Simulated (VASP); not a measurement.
# CuI: G0W0 on PBE, by k mesh and long-wave term of the screening

CuI, F-43m (no. 216), 2 atoms in the cell. PBE, GW; PAW potentials I_GW, Cu_GW (PBE set).

| k mesh | Long-wave term of the screening | Quasiparticle gap on the mesh (eV) | Gap of the starting point on the mesh (eV) | Quasiparticle gap at the zone centre (eV) | Starting gap at the zone centre (eV) | Correction of the gap between the band edges on the mesh (eV) |
|---|---|---|---|---|---|---|
| 3 × 3 × 3 | perturbation theory (k.p) | 2.12 | 1.11 | 2.12 | 1.11 | 1.01 |
| 3 × 3 × 3 | finite differences along k (LPEAD) | 2.42 | 1.11 | 2.42 | 1.11 | 1.31 |
| 4 × 4 × 4 | perturbation theory (k.p) | 2.18 | 1.11 | 2.18 | 1.11 | 1.08 |
| 4 × 4 × 4 | finite differences along k (LPEAD) | 2.32 | 1.11 | 2.32 | 1.11 | 1.21 |
| 6 × 6 × 6 | perturbation theory (k.p) | 2.22 | 1.11 | 2.22 | 1.11 | 1.11 |
| 6 × 6 × 6 | finite differences along k (LPEAD) | 2.25 | 1.11 | 2.25 | 1.11 | 1.13 |

Limits: spin-orbit coupling is left out, which can change the gap by several tenths of an eV or more with I; rows 1, 2: the gaps are those between levels on the mesh, so a band edge that lies off it isn't seen; an odd mesh misses the points of the zone boundary, where band edges often lie; rows 3, 4, 5, 6: the gaps are those between levels on the mesh, so a band edge that lies off it isn't seen.

## Input of the first row

INCAR.step1:
```
SYSTEM = CuI
ALGO = Normal ; EDIFF = 1E-8
ENCUT = 500 ; GGA = PE
ISMEAR = 0 ; KPAR = 4
LASPH = .TRUE. ; LCHARG = .FALSE.
LREAL = .FALSE. ; LWAVE = .TRUE.
NELM = 150 ; PREC = Accurate
SIGMA = 0.05
```

INCAR.step2, as INCAR.step1 but for:
```
- ALGO = Normal
- NELM = 150
+ ALGO = Exact
+ ISTART = 1
+ LOPTICS = .TRUE.
+ NBANDS = 156
+ NELM = 1
```

INCAR.step3:
```
SYSTEM = CuI
ALGO = EVGW0 ; ENCUT = 500
ENCUTGW = 130 ; GGA = PE
ISMEAR = 0 ; ISTART = 1
KPAR = 4 ; LASPH = .TRUE.
LCHARG = .FALSE. ; LREAL = .FALSE.
LWAVE = .FALSE. ; NBANDS = 156
NBANDSGW = 13 ; NELMGW = 1
NOMEGA = 50 ; OMEGAMAX = 20
PREC = Accurate ; PRECFOCK = Fast
SIGMA = 0.05
```

KPOINTS:
```
k-points
0
Gamma
  3 3 3
```

POSCAR:
```
CuI
1.0
    0.0000000000      3.0315000000      3.0315000000
    3.0315000000      0.0000000000      3.0315000000
    3.0315000000      3.0315000000      0.0000000000
I Cu
1 1
Direct
    0.0000000000      0.0000000000      0.0000000000
    0.7500000000      0.7500000000      0.7500000000
```

Commands (each step's output is kept before the next begins):
```
cat potpaw_PBE.64/I_GW/POTCAR potpaw_PBE.64/Cu_GW/POTCAR > POTCAR
cp INCAR.step1 INCAR
mpirun -np 4 vasp_std > vasp.out
cp INCAR.step2 INCAR
mpirun -np 4 vasp_std > vasp.out
cp INCAR.step3 INCAR
mpirun -np 4 vasp_std > vasp.out
```

Changes of the last row against the first:
```
(step 2)
+ LPEAD = True
(KPOINTS)
-  3 3 3
+  6 6 6
```

VASP 6.6.1 took 74 s on 4 cores (AMD EPYC 7R43 (Zen 3)), a shared host.
